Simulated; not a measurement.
Computed with DFT PBE, scalar-relativistic, plane waves, PAW. All cells share a 420 eV cutoff and Γ-centred k meshes spaced about 0.3 Å⁻¹ or finer (0.25 for metals, 2π included). No spin polarisation.

Relaxed structures of GaAs3, with energies over the first row. Coordination counts As atoms around Ga (those within 1.25 times the shortest such distance or 1.15 times the sum of covalent radii; a plus sign parts nearer from farther groups).

```csv
#,form,sites,V (Å³/atom),coordination,ΔE (meV/atom)
1,P3m1,"Ga 1b, 1c; As 1b, 1c, 1a, 1a, 1b, 1c",22.9,Ga 4,0
2,R3m,"Ga 3a; As 3a, 3a, 3a",23.7,Ga 4,45
3,R-3m,Ga 6c; As 18h,21.8,Ga 3+3,53
4,Im-3m,Ga 2a; As 6b,20.0,Ga 6,123
5,P4/mmm,"Ga 1c; As 2f, 1a",20.2,Ga 4,165
```

A further structure, relaxed alike:

```yaml
crystal:
  lattice:
    - [3.96583, 0.00000, 0.00000]
    - [-1.98291, 3.43451, 0.00000]
    - [0.00000, 0.00000, 6.78868]
  atoms:
    - { symbol: Ga, position: [0.33333, 0.66667, 0.15095] }
    - { symbol: As, position: [0.33333, 0.66667, 0.52472] }
    - { symbol: As, position: [0.00000, 0.00000, 0.01800] }
    - { symbol: As, position: [0.66667, 0.33333, 0.70132] }
```

Q: Place it among the others.

A: It falls between rows 1 and 2, 26 meV/atom above row 1, with space group P3m1 (No. 156) and 23.1 Å³/atom. Counting As atoms around Ga, this cell and row 1 both have Ga 4. This cell and row 1 both hold As–As nets. Around Ga lie 4 As at 2.46–2.54 Å; As on its first site is surrounded by 1 Ga at 2.54 Å and 3 As at 2.58 Å; around As on its second site lie 3 Ga at 2.46 Å; around As on its third site lie 3 As at 2.58 Å.

The k mesh leaves some 4 meV/atom of noise in the energy of each metallic cell. Weakly bound directions are ill-defined at this level, which has no dispersion term (P3m1 at 22.9 Å³/atom, P3m1 at 23.1 Å³/atom, R3m), and this can change margins and order among such cells. With atoms moved at random, row 1 came back. Row 2, row 3, row 4, row 5 and the further cell had no clear such test and can be saddle points.

Time and hardware: 6 of the runs behind this (PBE cell relaxation; inputs of 4 to 8 atoms) needed 33 s to 9.6 min of wall time each (median 2.6 min), on one thread of Arm Neoverse V2. Launch command: `dft run input.yaml --threads 1 --pin off --max-ram 2560MiB --backend cpu --events-out ev --progress --plain --runs-dir out`. The hosts were shared, and the program was a development build.
